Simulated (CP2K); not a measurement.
# NiO in CP2K: the effect of functional

NiO:

```
Ni O
1.0
     3.22943    0.00000    0.00000
     1.61471    2.79676    0.00000
     1.61471    0.93225    2.63681
Ni O
1 1
Direct
  0.00000 0.00000 0.00000
  0.25000 0.25000 0.25000
```

Measurements of this composition are mostly on another form, of space group No. 225.

Alike in all runs:

* Program: CP2K 2026.2
* Potentials or basis: GTH_POTENTIALS Ni GTH-PBE-q18; POTENTIAL_UZH O GTH-PBE-q6; TZVP-MOLOPT-SR-GTH, TZVP-MOLOPT-PBE-GTH basis
* Density cutoff: 13606 eV
* k mesh: 10 × 10 × 10
* Occupations: fermi-dirac, width 0.05 eV
* Spin: collinear spin, ferromagnetic start
* Starting moments: [2.0, 0.0] μB

| functional | pressure (GPa) |
| --- | --- |
| LDA | -18.6 |
| PBEsol | -13.2 |
| rev-vdW-DF2 | ? |
| BLYP | -0.9 |
| PW91 | -7.2 |
| r2SCAN | -11.6 |

**Question.** What does the run with functional rev-vdW-DF2 give?

**Answer.** Pressure -9.5 GPa.

Caveats: the potentials were made for another functional, which shifts forces and pressure; the basis of atomic orbitals isn't converged, which shifts pressures, moduli and gaps; a cell with one magnetic atom can't hold antiferromagnetic order, which such compounds often take.

Runs at the PBE level aren't shown here.

Wall-clock times with 2 atoms in the input: BLYP single point, 1.8 min; rev-vdW-DF2 single point, 1.9 min; PBEsol band structure, 2.3 min; PW91 single point, 2.8 min; LDA band structure, 4.1 min; r2SCAN band structure, 5.8 min. They ran on one thread of Arm Neoverse V1. This isn't a like-for-like benchmark. The hosts were shared with other jobs.
